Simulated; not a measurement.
## Convergence notes, G0W0 on ZnCdS2 (ordering on wurtzite)

ZnCdS2 as one 4-atom ordering (P3m1) on the wurtzite lattice, relaxed with r2SCAN; one-shot G0W0 without spin-orbit coupling. Simulation only: spin-unpolarised, and no claim that this is the phase found in nature.

```yaml
crystal:
  lattice:
    - [3.96530, 0.00000, 0.00000]
    - [-1.98265, 3.43405, 0.00000]
    - [0.00000, 0.00000, 6.57510]
  atoms:
    - { symbol: Zn, position: [0.33333, 0.66667, 0.99929] }
    - { symbol: Cd, position: [0.66667, 0.33333, 0.50613] }
    - { symbol: S, position: [0.33333, 0.66667, 0.35309] }
    - { symbol: S, position: [0.66667, 0.33333, 0.89149] }
```

Gaps are read over the mesh points alone. G0W0 here is at a finite number of bands, screening cutoff and k mesh, not at the basis limit.
```tsv
start	potentials	frequency model	mesh	empty bands	screening cutoff (eV)	Kohn-Sham gap (eV)	G0W0 gap (eV)
r2SCAN	PAW	contour deformation	6×6×2	203	100	1.88	2.61
r2SCAN	PAW	contour deformation	6×6×2	490	180	1.88	2.63
r2SCAN	PAW	contour deformation	6×6×2	952	260	1.88	2.66
HSE06	PAW	contour deformation	6×6×2	490	180	2.49	2.92
PBE	PAW	contour deformation	6×6×2	490	180	1.39	2.34
PBE0	PAW	contour deformation	6×6×2	490	180	3.15	3.12
r2SCAN	PAW	Godby-Needs pole	6×6×2	490	180	1.88	2.60
r2SCAN	PAW	contour deformation	6×6×4	145	80	1.88	2.61
r2SCAN	norm-conserving	contour deformation	6×6×2	490	180	1.89	2.66
```

G0W0 moves the gap on the mesh from 1.88 eV (r2SCAN) to 2.66 eV (direct at Γ). Renormalisation factors Z lie between 0.76 and 0.81.

Raising bands and cutoff together moves the gap by +0.03 eV (100 to 180 eV), then +0.02 eV (180 to 260 eV); the last step is small, which bounds nothing strictly. Starting from HSE06 (2.49 eV against r2SCAN's 1.88 eV) gives 2.92 eV, +0.29 eV from G0W0@r2SCAN at the same screening cutoff. Starting from PBE (1.39 eV against r2SCAN's 1.88 eV) gives 2.34 eV, -0.30 eV from G0W0@r2SCAN at the same screening cutoff. Starting from PBE0 (3.15 eV against r2SCAN's 1.88 eV) gives 3.12 eV, +0.49 eV from G0W0@r2SCAN at the same screening cutoff. The Godby-Needs plasmon pole differs from contour deformation by -0.03 eV. Norm-conserving potentials (wave cutoff 1306 eV against 500 eV) shift the quasiparticle gap by +0.03 eV and the r2SCAN gap by +0.01 eV. r2SCAN runs take a wave cutoff of 500 eV.

The program warns that the k mesh is coarse for exact exchange in some of these runs, so their gaps aren't converged.

With a shallow d shell on the cation, G0W0 converges slowly in bands and cutoff, so these values are in doubt.

Timing: 9 timed runs behind this (inputs of 4 atoms) took 15 to 70 s of wall time each (median 38 s), on one NVIDIA H100 GPU, with 2 threads of AMD EPYC 7R13 (Zen 3). The hosts were shared, and the program was a development build.
